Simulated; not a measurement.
# SiS2: frozen-core PAW against all-electron methods

```
Si S
1.0
     3.30100    0.00000    0.00000
    -1.65050    2.85875    0.00000
     0.00000    0.00000    7.01220
Si S
1 2
Direct
  0.00000 0.00000 0.00000
  0.33333 0.66667 0.18876
  0.66667 0.33333 0.81124
```

Atoms are numbered in the order listed.

The structure comes from a relaxation in the same program, started in the CdI2 type, and has space group P-3m1. Whether it is a known phase or the ground state wasn't checked.

Methods: DFT, PBE, PAW with the program's default frozen-core files, scalar-relativistic; DFT, PBE, all-electron PAW with datasets made for the crystal, scalar-relativistic; DFT, PBE, all-electron LAPW, scalar-relativistic.

For PAW: a Γ-centred 15×15×8 k mesh, Fermi–Dirac smearing of 0.03 eV, cutoff 420 eV, no spin polarisation. The crystal-made all-electron datasets (AE datasets) take a cutoff of 220 eV at this cell. LAPW targets a basis error of 0.5 meV/atom. The runs share mesh, smearing and spin set-up. Plane-wave (PAW) pressures include the program's estimate of the Pulay term.

Stress and pressure are positive in compression.

Levels count from the top of the valence band.

| quantity | PAW | AE datasets | LAPW |
| --- | --- | --- | --- |
| pressure (GPa) | 0.00 | 0.04 | 0.04 |
| band gap (eV) | 1.388 | 1.389 | 1.389 |
| highest filled level at Γ (eV) | -0.383 | -0.382 | -0.382 |
| lowest empty level at Γ (eV) | 3.667 | 3.672 | 3.672 |
| highest filled level at A (eV) | -0.385 | -0.384 | -0.384 |
| lowest empty level at A (eV) | 4.013 | 4.019 | 4.019 |
| highest filled level at L (eV) | -0.601 | -0.602 | -0.602 |
| lowest empty level at L (eV) | 1.401 | 1.402 | 1.402 |
| field gradient Vzz at Si1 (10²¹ V/m²) | -0.16 | -0.17 | – |
| field gradient Vzz at S2 (10²¹ V/m²) | -6.29 | -6.29 | – |

Run times: 3 timed runs behind this (inputs of 3 atoms) took 31 to 73 s of wall time each, on one thread (processor not recorded). The program was a development build.
